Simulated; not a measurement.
LuBO$_{3}$: reading a single point

```
O B Lu
1.0
     1.99868    3.46182    0.00000
    -1.99868    3.46182    0.00000
     0.00000    0.00000    8.34558
O B Lu
6 2 2
Direct
  0.14800 0.14800 0.25000
  0.85200 0.29600 0.75000
  0.70400 0.14800 0.25000
  0.85200 0.85200 0.75000
  0.14800 0.70400 0.25000
  0.29600 0.85200 0.75000
  0.33330 0.33340 0.25000
  0.66660 0.66670 0.75000
  0.00000 0.00000 0.00000
  0.00000 0.00000 0.50000
```

The numbers come from plane-wave PAW DFT: PBE, no spin polarisation, 420 eV, 10×10×4 Γ-centred k points, fermi-dirac occupations (width 0.0216 eV). Nothing was relaxed.

**Question.** Which element gives electrons and which takes them?

**Answer.** Bader charges in e: Lu +1.49, B +2.34, O -1.28. In the mean B gives up most and O takes most.

**Question.** What does the stress say?

**Answer.** The pressure is 56.0 GPa (compression positive), so with the atoms held at these fractions the cell would first expand; the forces are large, so a full relaxation may end otherwise. The principal stresses -11.8, 89.9, 89.9 GPa differ, so its shape would change too.

**Question.** Is there a gap?

**Answer.** It is a metal, with about 6.5 states/eV a cell as the mean within 0.25 eV of the Fermi level, mostly O p (60 %) and Lu d (27 %).

**Question.** Which atom feels the largest force, and which way?

**Answer.** The largest is on O5 (and as large on other atoms): 5.88 eV/Å, components (5.10, -2.94, 0.00). It makes 0° with the line to a nearest neighbour, B7 at 1.28 Å, pointing towards it.

**Question.** What is the formation energy?

**Answer.** -0.55 eV an atom against the elements' usual phases (free molecules for gases, crystals otherwise, with no correction for O₂ or N₂), so it is bound against them; other compounds may still compete. Relaxing would lower it.

Origin: a known structure type with other elements, at an estimated volume, so it need not be a known compound. Caveats: many states at the Fermi level without spin polarisation, so a magnetic state may lie lower; atoms or cell far from equilibrium.

The run behind this (10 atoms in its input) took 96 s (wall time) on one thread (processor not recorded). The program was a development build.
